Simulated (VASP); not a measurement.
## VASP 6.6.1 run: MgF2

INCAR

```
EDIFFG = -5E-3
PREC = Accurate
LWAVE = .FALSE.
SIGMA = 0.2
IBRION = 2
ISIF = 3
EDIFF = 1E-7
ENCUT = 600
LREAL = .FALSE.
LCHARG = .FALSE.
GGA = PS
ISMEAR = 1
ALGO = Conjugate
NELM = 98
LASPH = .TRUE.
NSW = 40
NBANDS = 15
```

KPOINTS

```
KPOINTS created by Atomic Simulation Environment
0
Gamma
8 8 8
0 0 0
```

POSCAR

```
Mg F
 1.0000000000000000
    -0.0000000000000000    2.4992912633663296    2.4992912633663296
     2.4992912633663296   -0.0000000000000000    2.4992912633663296
     2.4992912633663296    2.4992912633663296   -0.0000000000000000
 Mg  F
   1   2
Cartesian
 -0.0000000000000000  0.0000000000000000 -0.0000000000000000
  1.2496456316831648  1.2496456316831648  1.2496456316831648
  3.7489368950494950  3.7489368950494950  3.7489368950494950
```

The recommended PBE PAW datasets give the neutral cell 16 valence electrons.

Command

```
mpirun -np 1 vasp_std
```

**Question.** Predict the outcome of this run.

**Answer.** It converged. Results: relaxed cell vector lengths 3.479, 3.479, 3.479 Å; relaxed cell volume 29.78 Å³.

OSZICAR

```
N       E                     dE             d eps       ncg     rms           ort
DAV:   1     0.688041322093E+02    0.68804E+02   -0.10739E+04   435   0.120E+03
DAV:   2    -0.145965261290E+02   -0.83401E+02   -0.77614E+02   435   0.238E+02
DAV:   3    -0.170168681587E+02   -0.24203E+01   -0.24167E+01   435   0.389E+01
DAV:   4    -0.170255429872E+02   -0.86748E-02   -0.86747E-02   435   0.265E+00
DAV:   5    -0.170255800857E+02   -0.37099E-04   -0.37099E-04   435   0.169E-01
SDA:   6    -0.141465242071E+02    0.28791E+01   -0.37099E-04   435   0.708E+01   0.000E+00
CGA:   7    -0.157114107492E+02   -0.15649E+01   -0.15679E+01   435   0.301E+00  -0.746E-01
CGA:   8    -0.158427735041E+02   -0.13136E+00   -0.13231E+00   435   0.751E-01  -0.453E-02
CGA:   9    -0.158706907942E+02   -0.27917E-01   -0.27979E-01   435   0.707E-02  -0.371E-03
CGA:  10    -0.158732311080E+02   -0.25403E-02   -0.25388E-02   435   0.524E-03   0.136E-04
...
SDA:  10    -0.158964694098E+02   -0.20616E-07   -0.22280E-07   435   0.140E-07   0.211E-07
   2 F= -.15896469E+02 E0= -.15898297E+02  d E =-.230349E-01
       N       E                     dE             d eps       ncg     rms           ort
SDA:   1    -0.158963852859E+02    0.84103E-04    0.00000E+00   435   0.159E-03   0.000E+00
CGA:   2    -0.158964543516E+02   -0.69066E-04   -0.68895E-04   435   0.619E-04   0.237E-05
CGA:   3    -0.158964751842E+02   -0.20833E-04   -0.20829E-04   435   0.313E-05  -0.102E-06
CGA:   4    -0.158964765075E+02   -0.13233E-05   -0.13343E-05   435   0.422E-06  -0.179E-06
CGA:   5    -0.158964766612E+02   -0.15364E-06   -0.15464E-06   435   0.527E-07  -0.609E-07
CGA:   6    -0.158964766739E+02   -0.12699E-07   -0.13425E-07   435   0.580E-08   0.939E-08
   3 F= -.15896477E+02 E0= -.15898300E+02  d E =-.230422E-01
```

```
ionic step  ΔE (meV/atom)  volume (Å³)  largest force (eV/Å)  pressure (GPa)  electronic steps
         1            0.0        31.22                 0.000           -4.90                15
         2           -7.7        29.81                 0.000           -0.09                10
         3           -7.7        29.78                 0.000            0.00                 6
```

On sound settings the PBEsol relaxation ends at 29.81 Å³.

Cost: the VASP run behind this (3 atoms in its input) took 38 s on one MPI rank of Intel Xeon Platinum 8488C. The host was shared with other jobs.
